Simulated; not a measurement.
Calculated gradients around a point defect for GeCl4 with oxygen replacing Cl

Defect: oxygen replacing Cl, cell charge -1, 40 atoms; a supercell of GeCl4 (space group P2_1/c) built from a diffraction structure from the COD, with the ions relaxed around the defect (PBE).

```xyz
40
Lattice="9.6900 0.0000 0.0000 0.0000 12.9020 0.0000 -2.2111 0.0000 9.5206" Properties=species:S:1:pos:R:3 pbc="T T T"
Ge    1.1485    3.5049    6.4430
Ge    1.0301   10.1858    6.0503
Ge    5.2740    0.5344    8.1723
Ge    5.3694    6.8699    8.1649
Ge    6.4580    2.7980    3.4241
Ge    6.4725    9.1882    3.4157
Ge    2.1488    5.9624    1.3438
Ge    2.1750   12.5523    1.2465
Cl    1.8842    2.6406    4.5415
Cl    1.9070    9.2413    4.3491
Cl    6.7434    5.8830    0.3346
Cl    6.5625   12.4230    0.2975
Cl    5.4868    3.7269    5.0775
Cl    5.5776   10.1878    5.0743
Cl    0.8042    0.8339    9.2147
Cl    0.8757    6.9370    9.2158
O     2.0937    3.2714    7.8007
Cl    2.4294   10.1298    7.6654
Cl    3.9699    0.5175    6.4942
Cl    3.9651    6.8146    6.5627
Cl    5.1896    2.8727    1.7106
Cl    5.1039    9.1817    1.7778
Cl    3.4712    5.9756    3.0188
Cl    3.5173   12.4777    2.9142
Cl   -0.8994    2.6625    6.5619
Cl   -0.7328    9.1193    6.6174
Cl    7.1836    5.9178    7.5742
Cl    7.0606   12.3631    7.6704
Cl    8.2772    3.8152    2.9717
Cl    8.2427   10.2357    2.8352
Cl    0.3140    0.4851    1.8948
Cl    0.3788    7.0536    1.8625
Cl    0.7050    5.5876    5.8076
Cl    0.5267   12.2042    5.6014
Cl    5.7761    2.5182    8.7443
Cl    5.8021    8.9092    8.6776
Cl    6.8968    0.7558    3.9000
Cl    6.9780    7.1908    3.9606
Cl    1.6141    3.9777    0.8137
Cl    1.7957   10.5338    0.6089
```

Atoms are numbered from 1 in the order listed; like atoms form one site, named after its first atom.

The defect sits at fractional position (0.4030, 0.2536, 0.8193).

The numbers come from a DFT calculation (r2SCAN, plane waves and PAW, scalar-relativistic, 500 eV cutoff, Γ-centred 2×2×2 k-points, Fermi–Dirac smearing 0.01 eV, cell charge -1).

Conventions: |V_zz| ≥ |V_yy| ≥ |V_xx|, η = (V_xx − V_yy)/V_zz, C_Q = eQV_zz/h.

Moments used: Q(17O) = -25.58 mb; Q(73Ge) = -196.0 mb; Q(35Cl) = -81.12 mb.

The last gradient column comes from a run on the pure host: its own cell of 20 atoms at the same lattice, r2SCAN, 3×5×3 k-points, ions relaxed with PBE. Small differences can come from the two k-meshes. The host run has forces up to 0.3 eV/Å, so its positions are off equilibrium and its gradients hang on them.

(1) List the sites by distance from the defect with their parameters.

Answers

(1) The run is not spin-polarised.

| site | atoms alike | distance (Å) | V_zz (10²¹ V/m²) | η | C_Q (MHz) | V_zz (η) in the pure host |
| --- | --- | --- | --- | --- | --- | --- |
| O | 1 | 0.00 | 13.69 | 0.09 | -8.47 | Cl 27.1 (0.02) |
| Ge1 | 1 | 1.67 | -15.41 | 0.04 | 73.0 | 0.20 (0.77) |
| Cl15 | 1 | 3.10 | 28.7 | 0.03 | -56.4 | 27.2 (0.02) |
| Cl25 | 1 | 3.30 | 21.8 | 0.05 | -42.7 | 26.8 (0.00) |
| Cl9 | 1 | 3.33 | 22.3 | 0.06 | -43.8 | 27.2 (0.02) |
| Cl33 | 1 | 3.36 | 22.2 | 0.05 | -43.5 | 27.1 (0.01) |
| Cl21 | 1 | 3.57 | 27.3 | 0.02 | -53.6 | 27.1 (0.02) |
| Cl19 | 1 | 3.58 | 27.8 | 0.03 | -54.5 | 27.1 (0.02) |
| Cl39 | 1 | 3.76 | 27.9 | 0.02 | -54.8 | 27.1 (0.01) |
| Ge6 | 1 | 8.13 | -0.51 | 0.56 | 2.42 | 0.20 (0.77) |
| Cl30 | 1 | 8.46 | 26.9 | 0.01 | -52.7 | 26.8 (0.00) |

The nearest sites are listed, then the nearest (where missing) and the farthest of each element: 11 of 40 sites, with |V_zz| up to 28.0 on the others.

Against the pure host, among the host's own atoms, the gradient tensor moves most on Ge1 at 1.67 Å, by 15.40 along its most changed direction (V_zz from 0.20 to -15.41, now along another axis); on Cl30, the farthest listed (8.46 Å), it moves by 1.00. On Ge1 and Ge6 the largest value lies along another axis than in the host, so the two V_zz can't be compared directly.

The impurity has 1 Ge at 1.67 Å. It stands 0.5 Å off the host's site.

The defect repeats with the cell of 40 atoms, so it feels its images. Ge6 and Cl30 lie about as near to a second image as to the first, so V_zz and η there (zeros too) aren't those beside a lone defect. A uniform background compensates the cell's charge. At these positions the forces reach 0.7 eV/Å with r2SCAN.

Hardware: 4 threads of Arm Neoverse V1 (aarch64; 8 cores open to the job, memory cap 8.0 GiB, no GPU), a shared host with a load of 0.3 a core. Wall time 2.3 min, CPU time 9.1 min, peak memory 7.5 GiB.
